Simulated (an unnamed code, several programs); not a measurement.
MgCdTe2, ordered on the wurtzite lattice (P3m1) with 4 atoms a cell, relaxed with r2SCAN in the unnamed code (plane waves, PAW): the symmetry is P3m1 (No. 156, trigonal); a = 4.607 Å, c = 7.519 Å in the conventional setting, 34.55 Å³ an atom. Mg is surrounded by 4 Te at 2.80–2.81 Å; Cd is surrounded by 4 Te at 2.84 Å; Te is surrounded by 1 Mg at 2.81 Å and 3 Cd at 2.84 Å; Te is surrounded by 3 Mg at 2.80 Å and 1 Cd at 2.84 Å. The cell was then scaled with its shape and fractional coordinates held, which makes it stiffer than a relaxed compression. No spin polarisation and no zero-point or thermal motion; the cell was built from a prototype and may be hypothetical.

| V (Å³/atom) | E (meV/atom) |
| --- | --- |
| 32.478 | 16.84 |
| 34.551 | 0.00 |
| 35.587 | 3.59 |
| 36.624 | 13.61 |

Question: Pass a cubic E = c₀ + c₁u + c₂u² + c₃u³, with u = V − 34.810 Å³, through these points.

Answer: c₀ = 0.23, c₁ = +1.785, c₂ = 3.405, c₃ = -0.1780 (meV and Å³).

Question: Where is the minimum, and what bulk modulus follows?

Answer: dE/du = 0 at u = -0.257, so V₀ = 34.55 Å³. B = V₀ d²E/dV² = 34.55 × (2c₂ + 6c₃u) = 34.55 × 7.084 = 245 meV/Å³, and 1 meV/Å³ is 0.16022 GPa: 39 GPa. A third-order Birch-Murnaghan fit to all five points gives 34.55 Å³ and 39 GPa.

Question: Predict the energy and the pressure at the withheld volume, 33.514 Å³.

Answer: With u = -1.296: E ≈ 4.02 meV and P = −dE/dV ≈ +1.27 GPa. The run gives 3.98 meV and, from its stress, +1.26 GPa.

Cost: 5 of the runs behind this (r2SCAN single point; inputs of 4 atoms) took 11 to 12 s of wall time each (median 11 s), on 2 threads of Arm Neoverse V1. Launch command: `dft run input.yaml --threads 2 --pin off --max-ram 2764MiB --backend cpu --events-out ev --progress --plain --runs-dir out`. The hosts were shared, so the times are rough. The unnamed code was a development build.
